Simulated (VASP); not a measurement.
NbRu3:

```
Nb Ru
1.0
     0.00000    3.15409    3.15409
     3.15409    0.00000    3.15409
     3.15409    3.15409    0.00000
Nb Ru
1 3
Direct
  0.00000 0.00000 0.00000
  0.50000 0.50000 0.50000
  0.25000 0.25000 0.25000
  0.75000 0.75000 0.75000
```

The cell was built by a generator and needn't be a form met in nature.

- Program: VASP 6.6.1
- Task: relaxation of cell and atoms
- Functional: PBE
- Potentials or basis: VASP PAW PBE potentials, release 64 (Nb_sv, Ru_pv)
- Cutoff: 600 eV
- k mesh: 6 × 6 × 6
- Occupations: gaussian, width 0.1 eV
- Spin: no spin polarisation

At the start: pressure -9.3 GPa; volume 15.69 Å³/atom.

Task: Where does the relaxation end?

Result: Over 3 steps the energy falls by 19.0 meV/atom and the volume is 15.09 Å³/atom (-3.8 %); space group Fm-3m (No. 225, to 0.05 Å).

Step by step:
| step | energy change (eV) | largest force (eV/Å) | pressure (GPa) | volume (Å³) |
| --- | --- | --- | --- | --- |
| 1 | 0.0000 | 0.0000 | -9.34 | 62.76 |
| 2 | 0.3867 | 0.0000 | 29.68 | 54.81 |
| 3 | -0.0759 | 0.0000 | -0.39 | 60.34 |

Final structure:
```
Nb Ru
1.0
     0.00000    3.11315    3.11315
     3.11315    0.00000    3.11315
     3.11315    3.11315    0.00000
Nb Ru
1 3
Direct
  0.00000 0.00000 0.00000
  0.50000 0.50000 0.50000
  0.25000 0.25000 0.25000
  0.75000 0.75000 0.75000
```

Timing: the PBE cell relaxation behind this (4 atoms in its input) took 2.2 min on one MPI rank of Intel Xeon Platinum 8488C (Sapphire Rapids). Launch command: `mpirun -np 1 vasp_std > vasp.out`. The host was shared with other jobs, which can slow a run.
